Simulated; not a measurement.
All numbers below come from DFT PBE, scalar-relativistic, plane waves, PAW. Plane waves to 420 eV, a 12×12×12 mesh through Γ for the 6-atom cell and 0.02 eV Gaussian smearing; no spin polarisation.

Formation energies are uncorrected and count from the elements' standard states at the same level.

**Question.** Propose a candidate for a tetragonal semiconductor that holds O and 2 more elements, with a gap near 1.4 eV, a formation energy near −1.75 eV/atom and a density near 5.63 g/cm³, in a cell of 6 atoms. Its symmetry should be I4/mmm (No. 139).

**Answer.** MgZn2O3, space group I4/mmm (No. 139). Mg has 6 O at 2.13–2.16 Å; Zn is surrounded by 6 O at 2.16 Å; O on a site of symmetry 4/mmm has 4 Mg at 2.16 Å and 2 Zn at 2.16 Å; around O on a site of symmetry 4mm lie 1 Mg at 2.13 Å and 5 Zn at 2.16 Å.

```cif
data_structure
_symmetry_space_group_name_H-M 'I4/mmm'
_symmetry_Int_Tables_number 139
_cell_length_a 3.0483
_cell_length_b 3.0483
_cell_length_c 12.8996
_cell_angle_alpha 90.000
_cell_angle_beta 90.000
_cell_angle_gamma 90.000
_cell_volume 119.87
loop_
_atom_site_label
_atom_site_type_symbol
_atom_site_symmetry_multiplicity
_atom_site_Wyckoff_symbol
_atom_site_fract_x
_atom_site_fract_y
_atom_site_fract_z
_atom_site_occupancy
Mg1 Mg 2 b 0.50000 0.50000 0.00000 1
Zn1 Zn 4 e 0.50000 0.50000 0.33265 1
O1 O 2 a 0.00000 0.00000 0.00000 1
O2 O 4 e 0.50000 0.50000 0.16539 1
```

| Property | Result |
| --- | --- |
| Volume per atom | 9.99 Å³ |
| Density | 5.63 g/cm³ |
| Formation energy | −1.746 eV/atom |
| Gap on the 12×12×12 mesh of the 6-atom cell | 1.44 eV |

It was reached by relaxing an invented guess, and it needn't be the stable form of this composition. The answer needn't be unique; the calculation gave this one.

Kohn–Sham gaps at this level usually fall short of measured ones. A structure relaxed within its symmetry needn't be a true minimum. Another cell of MgZn2O3 relaxed alike, in P3m1, lies 67 meV/atom lower, so this cell isn't the stable form at this level.

Wall time of the runs with 6 atoms in the input, where recorded: PBE single point, 13 s; PBE cell relaxation (3 runs), 88 s to 2.3 min each. They ran on one thread of AMD EPYC (Zen 3). Launch command: `dft run input.yaml --threads 1 --pin off --max-ram 2560MiB --backend cpu --events-out ev --progress --plain --runs-dir out`. This isn't a like-for-like benchmark. The hosts were shared, so the times are rough. The program was a development build.
